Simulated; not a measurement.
input.yaml

```yaml
crystal:
  lattice:
    - [2.7837133826, 0.0, 0.0]
    - [-1.3918566913, 2.4107665062, 0.0]
    - [0.0, 0.0, 9.174750804]
  atoms:
    - { symbol: Pd, position: [0.0, 0.0, 1.0] }
    - { symbol: Pd, position: [0.0, 1.0, 0.5] }
    - { symbol: Pd, position: [0.3333333333, 0.6666666667, 0.25] }
    - { symbol: Pd, position: [0.6666666667, 0.3333333333, 0.75] }
hamiltonian:
  xc: pbe
  pseudopotentials:
    kind: paw
    paw:
      Pd: "pseudopotentials/Pd.paw"
basis:
  ecutwfc: 420
  fft_grid_basis: typed
kpoints:
  mp_grid: { grid: [17, 17, 5], shift: [0, 0, 0] }
magnetization:
  spin_polarized: false
scf:
  occupations: { method: fermi_dirac, width: 0.1 }
```

Terminal output

```
Engine: dft, x86_64-unknown-linux-gnu
Pseudopotentials: kind: paw
Pseudopotential: Pd, paw, valence charge 18, recommended cutoff 420 eV (normal) 
Functional definition: PBE
  parameter kappa = 0.804
  parameter beta = 0.06672455060314922
  exchange = pbe_x(kappa = kappa, mu = beta*pi^2/3)
  correlation = pbe_c(beta = beta)
Crystal: 4 atoms, lattice volume = 61.571 Å³
Basis set: ecut = 420 eV, 1195 PW (Γ)
Bands: 41, of which v1, the nominal top of the filled ones, is band 36 counted from 1 (35 counted from 0)
Symmetry: 24 space group operations
Space group: P63/mmc (ITA 194), of the structure as read, at distance tolerance 3.9e-5 Å
k-points: 99 of 1445
Non-local potential: Pd, projectors of the file, l = 0: 2, l = 1: 2, l = 2: 2, l = 3: 1
PAW form: soft (Blöchl's): semilocal exchange-correlation on the pseudo side does not see the compensation charge
PAW one-centre angular grid: Pd, 590 points (default); XC on 64 Gauss nodes
Initial density: superposition of atomic densities (neutral atoms: chi_scale 0, normalization atom), corrected by the library's trained network
Initial wavefunctions: pseudopotential atomic-orbital guess
Functional: x = pbe(κ = 0.804, μ = 0.2195149727645171), c = pbe(β = 0.06672455060314922)
SCF iter   1: F=—  HF=-27891.487564 eV  |F-HF|=—  |Δ(HF+E_count)|=         —  Δρ=4.88e-3  dr2=1.22e-2  ethr=1.77e-3  ⟨swp⟩=5.4  Hψ=14502  notcnv=0
SCF iter   2: F=—  HF=-27891.488045 eV  |F-HF|=—  |Δ(HF+E_count)|=   4.81e-4  Δρ=2.31e-3  dr2=2.67e-3  ethr=1.69e-5  ⟨swp⟩=1.3  Hψ=5093  notcnv=0
SCF iter   3: F=—  HF=-27891.488385 eV  |F-HF|=—  |Δ(HF+E_count)|=   3.40e-4  Δρ=4.07e-4  dr2=1.85e-4  ethr=3.71e-6  ⟨swp⟩=1.0  Hψ=4044  notcnv=0
SCF iter   4: F=—  HF=-27891.488389 eV  |F-HF|=—  |Δ(HF+E_count)|=   3.68e-6  Δρ=1.16e-4  dr2=1.16e-5  ethr=2.57e-7  ⟨swp⟩=1.1  Hψ=4146  notcnv=0
SCF iter   5: F=—  HF=-27891.488383 eV  |F-HF|=—  |Δ(HF+E_count)|=   6.16e-6  Δρ=2.63e-5  dr2=7.55e-7  ethr=1.61e-8  ⟨swp⟩=2.4  Hψ=5758  notcnv=0
SCF iter   6: F=-27891.488383 eV  HF=-27891.488383 eV  |F-HF|=6.11e-9  |Δ(HF+E_count)|=   2.36e-8  Δρ=9.23e-6  dr2=2.86e-8  ethr=1.39e-10  ⟨swp⟩=2.7  Hψ=8378  notcnv=0
SCF 1 converged in 6 iterations: F = -27891.488383 eV  dr2 = 2.86e-8
SCF converged after 6 iterations
Free energy (F): -27891.488383 eV
Harris-Foulkes:  -27891.488383 eV  (|F-HF|=6.11e-9)
Internal energy: -27891.213098 eV  (E = F + TS)
E sigma→0 (E₀):  -27891.350740 eV
Entropy (-TS):   -0.275285 eV (-68.821 meV/atom)
Fermi energy:    18.734469 eV
--- Per-component energies (eV) ---
  E_band       = -614.295797
  E_kinetic    = 2052.293462
  E_local      = -7235.339503  (includes V_loc(G=0)·N_el)
  E_nonlocal   = 869.078546
  E_hartree    = 2931.146657
  E_xc         = -673.684953
  E_vxc        = -845.112735  (∫ρ·V_xc dr)
  E_paw        = -15000.869843  (= ΣΔE_a)
  E_vpaw       = -1317.505143  (= ΣTr[D̂ρ^β])
  E_aug_tail   = 0.000863  (compensation charges beyond the density's cutoff)
  E_ewald      = -10833.838327
  E_smearing   = -0.275285  (= −TS)
  E_closure    = -0.000000  (closes the sum)
  Σ components = -27891.488383   (vs F -27891.488383, Δ=0.00e0)
```

Cost: the run behind this (4 atoms in its input) took 9.5 s of wall time on one thread (processor not recorded). The program was a development build.
